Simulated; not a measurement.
Isolated molecules relaxed with PBE0-D4/def2-TZVP; ΔE leaves out vibrations. CCSD(T)/CBS adds triple-zeta CCSD(T) − MP2 to the extrapolated MP2 energy (def2 sets, frozen cores). This one scheme is used for every species. Functionals use def2-TZVPP. For Se outer-core shells are correlated without core-valence functions, which leaves a few kJ/mol of doubt a bond. Scalar relativity is left out up to krypton. Each species was taken in one conformer, which may not be the lowest.

`[CH3][Zn][Se]C(C)C` + `FC(F)F` → `[CH3][Zn][Se]C(F)(F)F` + `CCC`  (formal exchange of groups at the Se–C bond)

`[CH3][Zn][Se]C(C)C`:

Cartesian coordinates in Å:
```
C 2.999 0.084 -1.434
Zn 1.240 0.844 -1.132
Se -0.839 1.761 -0.786
C -1.561 0.389 0.455
C -0.787 0.338 1.757
C -1.674 -0.970 -0.204
H 3.602 0.751 -2.054
H 2.922 -0.879 -1.943
H 3.522 -0.067 -0.487
H -2.564 0.777 0.649
H -1.281 -0.337 2.465
H -0.708 1.324 2.216
H 0.227 -0.040 1.596
H -0.684 -1.386 -0.419
H -2.226 -0.918 -1.143
H -2.187 -1.673 0.462
```

`FC(F)F`:

```xyz
5

F    -0.057   -1.245   -0.410
C    -0.053    0.026   -0.012
F     0.189    0.059    1.297
F     0.933    0.662   -0.641
H    -1.013    0.498   -0.234
```

`[CH3][Zn][Se]C(F)(F)F`:

```xyz
10

C    -1.797   -1.282    1.047
Zn   -0.681   -0.567   -0.361
Se    0.621    0.253   -2.100
C     1.758    1.274   -0.877
F     1.504    2.581   -0.926
F     3.046    1.110   -1.166
F     1.589    0.895    0.410
H    -2.645   -0.620    1.235
H    -2.177   -2.267    0.772
H    -1.218   -1.377    1.968
```

`CCC`:

Cartesian coordinates in Å:
```
C 0.606 -0.215 1.113
C -0.584 -0.055 0.182
C -0.173 0.256 -1.247
H 1.208 0.698 1.141
H 1.258 -1.027 0.780
H 0.292 -0.438 2.135
H -1.187 -0.970 0.198
H -1.236 0.742 0.556
H -1.041 0.368 -1.902
H 0.453 -0.542 -1.658
H 0.404 1.184 -1.298
```

**Question.** Is it downhill or uphill in electronic energy at CCSD(T)/CBS, and by how much? (Estimate.)

**Answer.** The calculation gave: Uphill: ΔE = +17.8 kJ/mol.

**Question.** What do these levels give: PBE-D4, r2SCANh-D4, BHLYP-D4, SCS-MP2/def2-TZVPP, MP2/CBS(def2), CCSD/CBS(def2)? (Estimate.)

**Answer.** The calculation gave: PBE-D4 7.6, r2SCANh-D4 7.0, BHLYP-D4 13.1, SCS-MP2/def2-TZVPP 22.6, MP2/CBS(def2) 25.6, CCSD/CBS(def2) 16.2 kJ/mol.

Largest T1 diagnostic among the species: 0.013.

The D4 term adds +8.3 kJ/mol with B3LYP and +4.8 kJ/mol with PBE0; it sums over pairs of atoms, weighted by their polarisabilities, and B3LYP, whose exchange is more repulsive, gets the larger term. From r2SCAN to r2SCAN0 (25 % exact exchange), in def2-TZVPP and without D4, ΔE moves by +3.8 kJ/mol. Leaving LDA and LC-ωPBE aside and taking each functional with its dispersion term where it has one, the values, not all of them listed here, spread over 11.8 kJ/mol, from B97M-V to PBE-QIDH. LDA lies +3.1 kJ/mol from PBE without D4.

B3LYP here is the variant with VWN-RPA as its local correlation; programs differ in this.

Wall times of runs on species here (5 to 16 atoms): PBE0-D4/def2-TZVPP single point (4 runs), 0.65 to 14 s each on 2 to 4 threads, plus one NVIDIA H100 GPU for one of the runs; BHLYP-D4/def2-TZVPP single point (4 runs), 0.65 to 17 s each on 2 to 4 threads, plus one NVIDIA H100 GPU for one of the runs; PBE-D4/def2-TZVPP single point (4 runs), 0.65 to 8 s each on 2 to 4 threads, plus one NVIDIA H100 GPU for one of the runs; B97M-V/def2-TZVPP single point (4 runs), 2.5 to 26 s each on 2 to 4 threads, plus one NVIDIA H100 GPU for one of the runs; PBE0-D4/def2-TZVP relaxation (4 runs), 3.8 s to 3.2 min each on 2 to 4 threads, plus one NVIDIA H100 GPU for 2 of the runs; PBE0-D4/def2-TZVP vibrational analysis (3 runs), 11 s to 3.2 min each on 2 to 4 threads, plus one NVIDIA H100 GPU for one of the runs. They ran on AMD EPYC 7R13 or Arm Neoverse V2 (where recorded). Some hosts and some GPUs were shared, so the times are rough. The program was a development build.
